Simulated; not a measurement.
# rocksalt-structured LaP

Computed with an electronic-structure code (plane waves, PAW, 420 eV cutoff): PBE with spin–orbit coupling, two-component spinors, 10×10×10 k-mesh, Gaussian smearing of 0.05 eV; PAW files: the program's generated set soft_2.

```yaml
crystal:
  lattice:
    - [0.00000, 3.02615, 3.02615]
    - [3.02615, 0.00000, 3.02615]
    - [3.02615, 3.02615, 0.00000]
  atoms:
    - { symbol: La, position: [0.50000, 0.50000, 0.50000] }
    - { symbol: P, position: [0.00000, 0.00000, 0.00000] }
```

The start was a prototype's sites filled with these elements; the Crystallography Open Database holds the compound in this structure.

The run above is the reference. The same cell was run again with other input settings; several of them aren't fit for production, so the rows show the settings' effect and aren't properties of the material.

| keys changed | outcome | ΔE (meV/atom) | P (GPa) | gap on the mesh (eV) | cell moment (μB) | largest force component (eV/Å) | SCF iterations | rough core-seconds | new warnings |
| --- | --- | --- | --- | --- | --- | --- | --- | --- | --- |
| none (reference) | converged | 0.0 | 0.0 | metal | 0.00 (no moment typed) | 0.000 | – | – | – |
| hamiltonian.hubbard: {"sites": [{"species": "La", "l": "f", "u_eff": 1.0}], "double_counting": "amf"} | converged | – | 0.0 | metal | 0.00 (no moment typed) | 0.000 | 7 | 18 | filled band counts differ across k points |
| basis.ecutwfc: 420 → "36.7 Ry" | converged | -0.3 | 0.0 | metal | 0.00 (no moment typed) | 0.000 | 7 | 11 | – |
| kpoints.mp_grid.shift: [0.5, 0.5, 0.5]; crystal.symmetry: {"detect": false} | converged | -0.5 | 0.0 | 0.14 | 0.00 (no moment typed) | 0.000 | 6 | 220 | – |
| scf.eigensolver.kind: "davidson"; basis.precision: "f64" | converged | 0.0 | 0.0 | metal | 0.00 (no moment typed) | 0.000 | 9 | 17 | – |
| scf.lower_state_search: "light" | converged | 0.0 | 0.0 | metal | 0.00 (no moment typed) | 0.000 | 7 | 15 | – |

These changes also left energy (to 0.1 meV/atom), pressure, gap, moment and forces as in the reference: basis.ecutrho_ratio: 4 → 12 | scf.mixing.preconditioner: "kerker_dos"; scf.convergence.dr2_threshold: 0.0001.

ΔE is the energy with the smearing extrapolated to zero. It is left out where the change alters the Hamiltonian or the spin treatment. The varied runs start from atomic densities (corrected by the program's trained start where that serves), with the default search for lower states unless a row changes it.

Q: What happens with these changes: scf.eigensolver.kind: "davidson"; basis.precision: "f64"; scf.convergence.dr2_threshold: 1e-06; hamiltonian.dispersion: "d3bj"?

A: outcome converged, P (GPa) -2.4, gap on the mesh (eV) metal, cell moment (μB) 0.00 (no moment typed), largest force component (eV/Å) 0.000, SCF iterations 7, rough core-seconds 26, new warnings force scf threshold loose; stress scf threshold loose.

The pair part of a dispersion correction pulls inward (a three-body part mostly pushes out), and in metals and ionic crystals with large ions it often overbinds.
